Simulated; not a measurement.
What a trial cell of Ir3W relaxes into

Level of theory: DFT PBE, scalar-relativistic, plane waves, PAW. Cutoff 420 eV, Γ-centred k mesh, Gaussian smearing, no spin polarisation in the final step.

The start puts Ir3W on the A15 structure type (Pm-3n, No. 223), with W in place of Si, Ir in place of Cr, at a guessed volume.

```xyz
8
Lattice="4.9098 0.0000 0.0000 0.0000 4.9098 0.0000 0.0000 0.0000 4.9098" Properties=species:S:1:pos:R:3 pbc="T T T"
Ir    0.0000    2.4549    1.2275
Ir    0.0000    2.4549    3.6824
Ir    1.2275    0.0000    2.4549
Ir    3.6824    0.0000    2.4549
Ir    2.4549    3.6824    0.0000
Ir    2.4549    1.2275    0.0000
W     0.0000    0.0000    0.0000
W     2.4549    2.4549    2.4549
```

Cell and atoms relax at zero pressure; the relaxation can't lower the symmetry of the start. After a coarse first stage the cell is made exact in the group found at 0.06 Å.

Formation energies are uncorrected and refer to the elements' standard structures at the same level.

(1) Which crystal results?

(2) What are its volume, energy, density and gap?

Results:

(1) It keeps Pm-3n (No. 223). The result has the A15 structure. Conventional cell: a = 4.973 Å. Ir has 2 Ir at 2.49 Å, 4 W at 2.78 Å and 8 Ir at 3.05 Å; W is coordinated by 12 Ir at 2.78 Å.

```xyz
8
Lattice="4.9725 0.0000 0.0000 0.0000 4.9725 0.0000 0.0000 0.0000 4.9725" Properties=species:S:1:pos:R:3 pbc="T T T"
Ir    0.0000    2.4863    1.2431
Ir    0.0000    2.4863    3.7294
Ir    1.2431    0.0000    2.4863
Ir    3.7294    0.0000    2.4863
Ir    2.4863    3.7294    0.0000
Ir    2.4863    1.2431    0.0000
W     0.0000    0.0000    0.0000
W     2.4863    2.4863    2.4863
```

(2) The volume per atom is 15.37 Å³, the density is 20.54 g/cm³ and the energy over the elements is 0.19 eV/atom. The gap on the 8×8×8 mesh is 0 eV (a metal).

The final run used a 8×8×8 mesh on its 8-atom cell and 0.10 eV smearing. The k mesh leaves about 4 meV/atom of noise in metals. Spin–orbit coupling is left out. Symmetry constrained the relaxation, so the result can be a saddle point.

Cost: 3 runs of about 0.78 core-minutes in all, on Intel Xeon Platinum 8581C (Emerald Rapids) (shared hosts).